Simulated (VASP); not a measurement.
Crystal: Si3S.

```
Si S
1.0
     0.00000    3.34828    3.34828
     3.34828    0.00000    3.34828
     3.34828    3.34828    0.00000
Si S
3 1
Direct
  0.50000 0.50000 0.50000
  0.25000 0.25000 0.25000
  0.75000 0.75000 0.75000
  0.00000 0.00000 0.00000
```

The cell was built by a generator and needn't be a form met in nature.

| Property | Result |
| --- | --- |
| Program | VASP 6.6.1 |
| Task | relaxation of cell and atoms |
| Functional | r2SCAN |
| Potentials or basis | VASP PAW PBE potentials, release 64 (Si, S) |
| Cutoff | 600 eV |
| k mesh | 4 × 4 × 4 |
| Occupations | gaussian, width 0.1 eV |
| Spin | no spin polarisation |

At the start: pressure -13.4 GPa; volume 18.77 Å³/atom.

Problem. Where does the relaxation end?

Solution. Over 3 steps the energy falls by 244.9 meV/atom and the volume is 14.21 Å³/atom (-24.3 %); space group Fm-3m (No. 225, to 0.05 Å).

Step by step:
| step | energy change (eV) | largest force (eV/Å) | pressure (GPa) | volume (Å³) |
| --- | --- | --- | --- | --- |
| 1 | 0.0000 | 0.0000 | -13.35 | 75.07 |
| 2 | -0.9496 | 0.0000 | -3.63 | 59.33 |
| 3 | -0.9796 | 0.0000 | -0.05 | 56.82 |

Final structure:
```
Si S
1.0
     0.00000    3.05141    3.05141
     3.05141    0.00000    3.05141
     3.05141    3.05141    0.00000
Si S
3 1
Direct
  0.50000 0.50000 0.50000
  0.25000 0.25000 0.25000
  0.75000 0.75000 0.75000
  0.00000 0.00000 0.00000
```

Caveat: the k mesh is coarse (spacing up to 0.41 Å⁻¹), so the values aren't converged; the volume moved by over 15 % at a fixed basis, so the end points are rough; the PAW data sets were made with another functional, which shifts forces and pressure a little.

The r2SCAN cell relaxation behind this (4 atoms in its input) took 3.4 min (wall time) on one MPI rank of AMD EPYC 7R43 (Zen 3). Command: `mpirun -np 1 vasp_std > vasp.out`. The host was shared, so the time is rough.
